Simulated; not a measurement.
## Na2SrO2: stable or not

The structure comes from a generated guess, relaxed at this level; another structure or a mixture of phases may lie lower.

Method: DFT PBE, scalar-relativistic, plane waves, PAW. The final run on the 5-atom cell used 420 eV, a Γ-centred 6×6×4 mesh, 0.02 eV smearing and no spin polarisation.

```cif
data_structure
_symmetry_space_group_name_H-M 'P-3m1'
_symmetry_Int_Tables_number 164
_cell_length_a 3.7892
_cell_length_b 3.7892
_cell_length_c 6.2714
_cell_angle_alpha 90.000
_cell_angle_beta 90.000
_cell_angle_gamma 120.000
_cell_volume 77.98
loop_
_atom_site_label
_atom_site_type_symbol
_atom_site_symmetry_multiplicity
_atom_site_Wyckoff_symbol
_atom_site_fract_x
_atom_site_fract_y
_atom_site_fract_z
_atom_site_occupancy
Na1 Na 2 d 0.66667 0.33333 0.63028 1
Sr1 Sr 1 a 0.00000 0.00000 0.00000 1
O1 O 2 d 0.66667 0.33333 0.23137 1
```

Energies over the elements count from the elements' standard structures at the same level (O₂ as a molecule), with no fitted energy shifts.

Problem. These tests were run: energy against the elements; random kick, then relaxation without symmetry; phonons on a 2×2×1 q mesh; elastic tensor. What do they show?

Solution.

```
                                         test                         result
                  energy against the elements                 −1.789 eV/atom
random kick, then relaxation without symmetry                        returns
                    phonons on a 2×2×1 q mesh  no imaginary mode on the mesh
                               elastic tensor        least eigenvalue 33 GPa
```

It fails none of these tests. Whether a mixture of other phases lies lower isn't tested here.

The kick test ran on a coarse mesh. The run for the phonons used a 6×6×4 k mesh. The run for the elastic tensor used a 6×6×4 k mesh.

Wall times, where recorded: PBE single point (2 runs, 5 atoms), 2.2 to 12 s each; PBE cell relaxation (2 runs, 5 atoms), 8.7 to 28 s each; PBE elastic-constant run (5 atoms), 97 s; PBE phonon run, 3.6 min. They ran on one thread of Arm Neoverse V2. Launch command: `dft run input.yaml --threads 1 --pin off --max-ram 2048MiB --backend cpu --events-out ev --progress --plain --runs-dir out`. The times give a sense of scale, and aren't a controlled comparison. The hosts were shared with other jobs. The program was a development build.
